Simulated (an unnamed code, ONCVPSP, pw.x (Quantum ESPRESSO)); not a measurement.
**Li: does the ONCV potential hold in the solid?**

| Quantity | Value |
| --- | --- |
| Element | lithium |
| Generator | ONCVPSP 4.0.1 |
| Type | optimised norm-conserving Vanderbilt (ONCV) |
| Functional | PBEsol |
| Relativity | scalar-relativistic |
| Frozen core | none |
| Valence charge | 3 |
| Reference configuration | 1s2 2s0.75 2p0.25 |
| Partial waves | 1s+2s: rc 1.25 bohr, ncon 3, nbas 7, qcut 7.5 1/bohr, 2 projectors; 2p: rc 4.00 bohr, ncon 4, nbas 7, qcut 2.1 1/bohr, 2 projectors, debl 0.5 Ha |
| Local potential | polynomial inside 1.10 bohr (lpopt 5, dvloc0 0 Ha) |
| Core correction | none |

Crystal test: diamond Li in pw.x 7.5, no spin, 8³ k-points, Fermi–Dirac smearing 0.01 Ry, cutoffs 95/380 Ry. The lattice is a test structure that the element need not adopt, and mesh and smearing are coarse.

pw.x input:

```
&control
  calculation='scf', prefix='x', pseudo_dir='./', outdir='./tmp', tstress=.true., disk_io='none'
/
&system
  ibrav=0, nat=2, ntyp=1, ecutwfc=95, ecutrho=380, nbnd=10,
  occupations='smearing', smearing='fd', degauss=0.01
/
&electrons
  conv_thr=1e-09, mixing_beta=0.4, electron_maxstep=70
/
ATOMIC_SPECIES
Li 1.0 Li.UPF
CELL_PARAMETERS angstrom
  0.00000000 2.96013939 2.96013939
  2.96013939 0.00000000 2.96013939
  2.96013939 2.96013939 0.00000000
ATOMIC_POSITIONS crystal
Li 0.0000 0.0000 0.0000
Li 0.2500 0.2500 0.2500
K_POINTS automatic
8 8 8 0 0 0
```

```bash
pw.x < Li.scf.in > Li.scf.out
```

Problem. How does the run end?

Solution. It converges; the pressure is -0.67 GPa against -0.02 GPa from all-electron LAPW. The largest radius (4.00 bohr) exceeds half the bond length (2.42 bohr), so the spheres overlap, which is one possible source of error among others. This is a poor potential for the solid. The generator flags a localised state at positive energy (p at 17 eV). The log shows:

```
     using ibrav=0 with symmetry is DISCOURAGED, use correct ibrav instead
     lattice parameter (alat)  =       7.9109  a.u.
     unit-cell volume          =     350.0766 (a.u.)^3
     number of electrons       =         6.00
     number of Kohn-Sham states=           10
     kinetic-energy cutoff     =      95.0000  Ry
     charge density cutoff     =     380.0000  Ry
     scf convergence threshold =      1.0E-09
     Exchange-correlation= PBESOL
     number of k points=    29  Fermi-Dirac smearing, width (Ry)=  0.0100
     iteration #  1     ecut=    95.00 Ry     beta= 0.40
     total energy              =     -28.45444959 Ry
     estimated scf accuracy    <       0.00202360 Ry
     iteration #  2     ecut=    95.00 Ry     beta= 0.40
     total energy              =     -28.45415291 Ry
     estimated scf accuracy    <       0.00057192 Ry
     iteration #  3     ecut=    95.00 Ry     beta= 0.40
     total energy              =     -28.45421908 Ry
     estimated scf accuracy    <       0.00000685 Ry
     iteration #  4     ecut=    95.00 Ry     beta= 0.40
     total energy              =     -28.45422063 Ry
     estimated scf accuracy    <       0.00000005 Ry
     iteration #  5     ecut=    95.00 Ry     beta= 0.40
     total energy              =     -28.45422067 Ry
     estimated scf accuracy    <          3.6E-09 Ry
     iteration #  6     ecut=    95.00 Ry     beta= 0.40
     the Fermi energy is     0.3441 ev
!    total energy              =     -28.45422067 Ry
     estimated scf accuracy    <          2.0E-10 Ry
     smearing contrib. (-TS)   =      -0.00362143 Ry
     The total energy is F=E-TS. E is the sum of the following terms:
     one-electron contribution =     -21.15219765 Ry
     hartree contribution      =       7.74181299 Ry
     xc contribution           =      -6.37334674 Ry
     ewald contribution        =      -8.66686784 Ry
     convergence has been achieved in   6 iterations
          total   stress  (Ry/bohr**3)                   (kbar)     P=       -6.68
     Message from routine punch:
     Nothing written, as per user request (disk_io='none')
```

Run time: one of the runs behind this, made with ONCVPSP, took 2.2 s of wall time on one thread of Intel Xeon 6975P-C. Launch command: `oncvpsp.x < Li.dat > Li.out`. The host was shared, so the time is rough.
